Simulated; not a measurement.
# RuRh2: competing structures

These are results of an electronic-structure code, DFT PBE, scalar-relativistic, plane waves, PAW, not measurements. Settings: cutoff 420 eV, Γ-centred meshes spaced at most about 0.3 Å⁻¹, and about 0.25 Å⁻¹ or finer for metals (2π included), Gaussian smearing. No spin polarisation.

Energies over the elements count from the elements' standard structures at the same level, with no fitted energy shifts.

These are static total energies at zero pressure. Larger cells and other orderings weren't all tried, so the list isn't exhaustive. For metals, differences of a few meV/atom aren't resolved.

Invented guesses were relaxed alike, and ends that match in structure were merged. ΔE counts from the first row. Coordination counts all near atoms (those within 1.25 times the shortest distance at each site; a slash parts the counts of unlike sites). The ends were matched against large subsets of the Crystallography Open Database and the Materials Project, so a missing match doesn't prove that a structure is unreported.

```csv
#,reached from,type and space group,atoms,Å³/atom,coordination,ΔE (meV/atom),gap on mesh (eV),in databases
1,FeSi2 type (P4/mmm),P4/mmm (No. 123),3,15.0,"Ru 12, Rh 9",0,0.00,no match
2,DySi2 type (P6/mmm),P6/mmm (No. 191),3,14.3,"Ru 14, Rh 11",1,0.00,no match
3,"tetragonal zirconia type (P4_2/nmc), changed on relaxing",I4/mmm (No. 139),3,16.6,"Ru 8, Rh 8",370,0.00,no match
4,random cell,P4/mmm (No. 123),3,18.8,"Ru 6, Rh 2/4",1166,0.00,no match
5,random cell,"cuprite, Pn-3m (No. 224)",6,24.0,"Ru 4, Rh 2",1897,0.00,no match
```

The first two are tied within the noise. The first: Space group P4/mmm (No. 123), tetragonal, a = 2.701 Å, c = 6.155 Å. Ru has 8 Rh at 2.65 Å and 4 Ru at 2.70 Å; Rh has 1 Rh at 2.49 Å, 4 Ru at 2.65 Å and 4 Rh at 2.70 Å. Its energy over the elements is +0.24 eV/atom. It can't be a ground state, since the elements alone are lower. An observed structure of this formula, if there is one, may be missing.

```
CELL_PARAMETERS angstrom
2.70118 0.00000 0.00000
0.00000 2.70118 0.00000
0.00000 0.00000 6.15452
ATOMIC_POSITIONS crystal
Ru 0.00000 0.00000 0.00000
Rh 0.50000 0.50000 0.70218
Rh 0.50000 0.50000 0.29782
```

The second: Space group P6/mmm (No. 191), hexagonal, a = 4.319 Å, c = 2.647 Å. Ru is surrounded by 2 Ru at 2.65 Å and 12 Rh at 2.82 Å; around Rh lie 3 Rh at 2.49 Å, 2 Rh at 2.65 Å and 6 Ru at 2.82 Å. Counting all near atoms, the first has Ru 12, Rh 9 and the second has Ru 14, Rh 11. Shaken at random and relaxed again, row 2 came back. Cells without such a test can be saddle points.

```
Ru Rh
1.0
     4.31926    0.00000    0.00000
    -2.15963    3.74059    0.00000
     0.00000    0.00000    2.64670
Ru Rh
1 2
Direct
  0.00000 0.00000 0.00000
  0.33333 0.66667 0.50000
  0.66667 0.33333 0.50000
```
